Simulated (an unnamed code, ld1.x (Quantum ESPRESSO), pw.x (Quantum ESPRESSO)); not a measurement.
**thallium (Tl): does the ultrasoft potential hold in the solid?**

| Item | Value |
| --- | --- |
| Element | Tl (Z = 81) |
| Generator | ld1.x (Quantum ESPRESSO) 7.5 |
| Type | ultrasoft |
| Functional | LDA (PW92) |
| Relativity | scalar-relativistic |
| Frozen core | [Xe] 4f14 5d10 |
| Valence charge | 3 |
| Reference configuration | 6s2 6p1 |
| Partial waves | 6s (bound): rcut 1.75, rcutus 2.30 bohr; 6s channel at -0.15 Ry: rcut 1.75, rcutus 2.30 bohr; 6p (bound): rcut 2.45, rcutus 3.25 bohr; 6p channel at 0.45 Ry: rcut 2.45, rcutus 3.25 bohr; 6d channel at 0.5 Ry: rcut 2.80, rcutus 3.00 bohr |
| Local potential | all-electron potential smoothed inside 2.30 bohr (lloc = -2) |
| Core correction | a·sin(br)/r model core inside 1.65 bohr |
| Augmentation charge | PSQ, inside the norm-conserving radii |

Atomic tests: cutoffs needed: 6 Ry and 8 Ry (the cutoffs (Ry, on a coarse ladder) from which the occupation-weighted sum of valence levels, in a spherical-Bessel basis at the reference potential, stays within 10 and 1 mRy of its value at 400 Ry); ghost test: no extra level below or beside the all-electron valence levels (s, p, d, f tested) (spherical-Bessel basis up to 400 Ry, 20 bohr box); largest excitation error: -416 meV (all-electron minus pseudo) for 6s1 6p0, out of 7 test configurations.

Crystal test: bcc Tl in pw.x 7.5, no spin, 12³ k-points, Fermi–Dirac smearing 0.01 Ry, cutoffs 40/320 Ry. The lattice is a test structure that the element need not adopt, and mesh and smearing are coarse.

pw.x input:

```
&control
  calculation='scf', prefix='x', pseudo_dir='./', outdir='./tmp', tstress=.true., disk_io='none'
/
&system
  ibrav=0, nat=1, ntyp=1, ecutwfc=40, ecutrho=320, nbnd=8,
  occupations='smearing', smearing='fd', degauss=0.01
/
&electrons
  conv_thr=1e-09, mixing_beta=0.4, electron_maxstep=70
/
ATOMIC_SPECIES
Tl 1.0 Tl.UPF
CELL_PARAMETERS angstrom
  -1.90136098 1.90136098 1.90136098
  1.90136098 -1.90136098 1.90136098
  1.90136098 1.90136098 -1.90136098
ATOMIC_POSITIONS crystal
Tl 0.0000 0.0000 0.0000
K_POINTS automatic
12 12 12 0 0 0
```

```bash
pw.x < Tl.scf.in > Tl.scf.out
```

Task: How does the run end?

Result: It converges; the pressure is -4.18 GPa against -0.27 GPa from all-electron LAPW. The largest radius (3.25 bohr) exceeds half the bond length (3.11 bohr), so the spheres overlap, which is one possible source of error among others. This is a poor potential for the solid. The log shows:

```
Message from routine setup:
     using ibrav=0 with symmetry is DISCOURAGED, use correct ibrav instead
     lattice parameter (alat)  =       6.2233  a.u.
     unit-cell volume          =     185.5455 (a.u.)^3
     number of electrons       =         3.00
     number of Kohn-Sham states=            8
     kinetic-energy cutoff     =      40.0000  Ry
     charge density cutoff     =     320.0000  Ry
     scf convergence threshold =      1.0E-09
     Exchange-correlation= PW
     number of k points=    72  Fermi-Dirac smearing, width (Ry)=  0.0100
     iteration #  1     ecut=    40.00 Ry     beta= 0.40
     total energy              =     -17.18757814 Ry
     estimated scf accuracy    <       0.00128479 Ry
     iteration #  2     ecut=    40.00 Ry     beta= 0.40
     total energy              =     -17.18739365 Ry
     estimated scf accuracy    <       0.00037835 Ry
     iteration #  3     ecut=    40.00 Ry     beta= 0.40
     total energy              =     -17.18742031 Ry
     estimated scf accuracy    <       0.00000055 Ry
     iteration #  4     ecut=    40.00 Ry     beta= 0.40
     c_bands:  1 eigenvalues not converged
     total energy              =     -17.18742061 Ry
     estimated scf accuracy    <          1.3E-09 Ry
     iteration #  5     ecut=    40.00 Ry     beta= 0.40
     the Fermi energy is     3.7675 ev
!    total energy              =     -17.18742062 Ry
     estimated scf accuracy    <          3.6E-10 Ry
     smearing contrib. (-TS)   =      -0.00217055 Ry
     The total energy is F=E-TS. E is the sum of the following terms:
     one-electron contribution =       2.33511623 Ry
     hartree contribution      =       0.03121423 Ry
     xc contribution           =     -14.99374147 Ry
     ewald contribution        =      -4.55783905 Ry
     convergence has been achieved in   5 iterations
          total   stress  (Ry/bohr**3)                   (kbar)     P=      -41.82
     Message from routine punch:
     Nothing written, as per user request (disk_io='none')
```

One of the runs behind this needed 2.3 s of wall time on one thread of Arm Neoverse V1. The machine was shared with other jobs, which can slow a run.
